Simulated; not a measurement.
Method: DFT PBE, scalar-relativistic, plane waves, PAW. All cells share a 420 eV cutoff and Γ-centred k meshes spaced at most about 0.3 Å⁻¹ (about 0.25 or finer for metals, 2π included). No spin polarisation.

These are static total energies at zero pressure.

Question: Which of these relaxed structures of CsLi₃P₂ is the lowest in energy?
A.

```cif
data_structure
_symmetry_space_group_name_H-M 'R-3m:H'
_symmetry_Int_Tables_number 166
_cell_length_a 8.0899
_cell_length_b 8.0899
_cell_length_c 9.1128
_cell_angle_alpha 90.000
_cell_angle_beta 90.000
_cell_angle_gamma 120.000
_cell_volume 516.49
loop_
_atom_site_label
_atom_site_type_symbol
_atom_site_symmetry_multiplicity
_atom_site_Wyckoff_symbol
_atom_site_fract_x
_atom_site_fract_y
_atom_site_fract_z
_atom_site_occupancy
Cs1 Cs 3 b 0.00000 0.00000 0.50000 1
Li1 Li 9 d 0.83333 0.66667 0.16667 1
P1 P 6 c 0.00000 0.00000 0.12609 1
```

B.

```cif
data_structure
_symmetry_space_group_name_H-M 'P6/mmm'
_symmetry_Int_Tables_number 191
_cell_length_a 6.9372
_cell_length_b 6.9372
_cell_length_c 3.1811
_cell_angle_alpha 90.000
_cell_angle_beta 90.000
_cell_angle_gamma 120.000
_cell_volume 132.58
loop_
_atom_site_label
_atom_site_type_symbol
_atom_site_symmetry_multiplicity
_atom_site_Wyckoff_symbol
_atom_site_fract_x
_atom_site_fract_y
_atom_site_fract_z
_atom_site_occupancy
Cs1 Cs 1 a 0.00000 0.00000 0.00000 1
Li1 Li 3 g 0.50000 0.00000 0.50000 1
P1 P 2 c 0.33333 0.66667 0.00000 1
```

C.

```cif
data_structure
_symmetry_space_group_name_H-M 'P6/mmm'
_symmetry_Int_Tables_number 191
_cell_length_a 7.8807
_cell_length_b 7.8807
_cell_length_c 3.3152
_cell_angle_alpha 90.000
_cell_angle_beta 90.000
_cell_angle_gamma 120.000
_cell_volume 178.31
loop_
_atom_site_label
_atom_site_type_symbol
_atom_site_symmetry_multiplicity
_atom_site_Wyckoff_symbol
_atom_site_fract_x
_atom_site_fract_y
_atom_site_fract_z
_atom_site_occupancy
Cs1 Cs 1 a 0.00000 0.00000 0.00000 1
Li1 Li 3 g 0.50000 0.00000 0.50000 1
P1 P 2 d 0.33333 0.66667 0.50000 1
```

D.

```cif
data_structure
_symmetry_space_group_name_H-M 'P-3m1'
_symmetry_Int_Tables_number 164
_cell_length_a 4.3089
_cell_length_b 4.3089
_cell_length_c 8.2648
_cell_angle_alpha 90.000
_cell_angle_beta 90.000
_cell_angle_gamma 120.000
_cell_volume 132.89
loop_
_atom_site_label
_atom_site_type_symbol
_atom_site_symmetry_multiplicity
_atom_site_Wyckoff_symbol
_atom_site_fract_x
_atom_site_fract_y
_atom_site_fract_z
_atom_site_occupancy
Cs1 Cs 1 a 0.00000 0.00000 0.00000 1
Li1 Li 2 d 0.33333 0.66667 0.63475 1
Li2 Li 1 b 0.00000 0.00000 0.50000 1
P1 P 2 d 0.33333 0.66667 0.33156 1
```

Answer: A. The next of these, D, lies 21 meV/atom higher. Forms: A R-3m; D P-3m1; B P6/mmm; C P6/mmm. Counting P atoms around Cs and Li (those within 1.25 times the shortest such distance or 1.15 times the sum of covalent radii, 1.27 where that leaves under three; the shortest distance is added where it exceeds 1.18 times the sum of covalent radii; a slash parts the counts of unlike sites): A has Cs 2, Li 2; D has Cs 6, Li 4/6 from 2.9 Å; B has Cs 6, Li 4; C has Cs 12 from 4.8 Å, Li 2. A holds P–P pairs (shortest 2.30 Å) (bonds between like non-metal atoms; other contacts aren't counted). All come from invented guesses.

For metals, differences of a few meV/atom aren't resolved. Cells relaxed within their symmetry can be saddle points. Some structure types and database cells were kept out of the candidates from the start, so a known form may be missing.
